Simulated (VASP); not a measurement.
W: single point with r2SCAN

Crystal: W.

```
W
1.0
     3.67472    0.00000    0.00000
    -1.83736    3.18240    0.00000
     0.00000    0.00000    4.16909
W
3
Direct
  0.22540 0.00000 0.33333
  0.00000 0.22540 0.66667
  0.77460 0.77460 0.00000
```

The cell was built by a generator and needn't be a form met in nature.

* Program: VASP 6.6.1
* Task: single point
* Functional: r2SCAN
* Potentials or basis: VASP PAW PBE potentials, release 64 (W_sv)
* Cutoff: 520 eV
* k mesh: 6 × 6 × 4
* Occupations: gaussian, width 0.1 eV
* Spin: no spin polarisation

```yaml
Pressure: 108.9 GPa
Largest_force: 19.579 eV/Å
Band_gap_on_the_k_mesh: none (metal or under the smearing width)
```

Forces in eV/Å, atoms in the order of the input:
```
W    19.579   0.000   0.000
W    -9.790  16.956   0.000
W    -9.790 -16.956   0.000
```

Stress tensor (GPa, compression positive):
```
 86.03   0.00   0.00
  0.00  86.03   0.00
  0.00   0.00 154.56
```

Levels at points of the mesh, in eV from the Fermi level:
| k point | band 19 | band 20 | band 21 | band 22 | band 23 | band 24 |
| --- | --- | --- | --- | --- | --- | --- |
| (0.00, 0.00, 0.00) | -2.25 | -0.79 | -0.79 | 1.69 | 1.78 | 1.78 |
| (0.50, 0.00, 0.00) | -2.47 | -1.74 | -0.75 | 0.27 | 1.68 | 1.81 |
| (0.00, 0.00, 0.50) | -2.86 | -2.86 | -2.07 | -0.01 | 1.84 | 1.84 |
| (0.50, 0.00, 0.50) | -1.87 | -0.74 | -0.06 | 0.00 | 0.58 | 0.79 |

Wall time 60 s on 1 thread of Intel(R) Xeon(R) Platinum 8488C (Sapphire Rapids), on a shared host, peak memory 0.18 GiB.

Caveat: the k mesh is coarse (spacing up to 0.38 Å⁻¹), so the values aren't converged; the pressure on the cell as given is tens of GPa; the PAW data sets were made with another functional, which shifts forces and pressure a little. Spin-orbit coupling is left out, which matters for the levels of W.
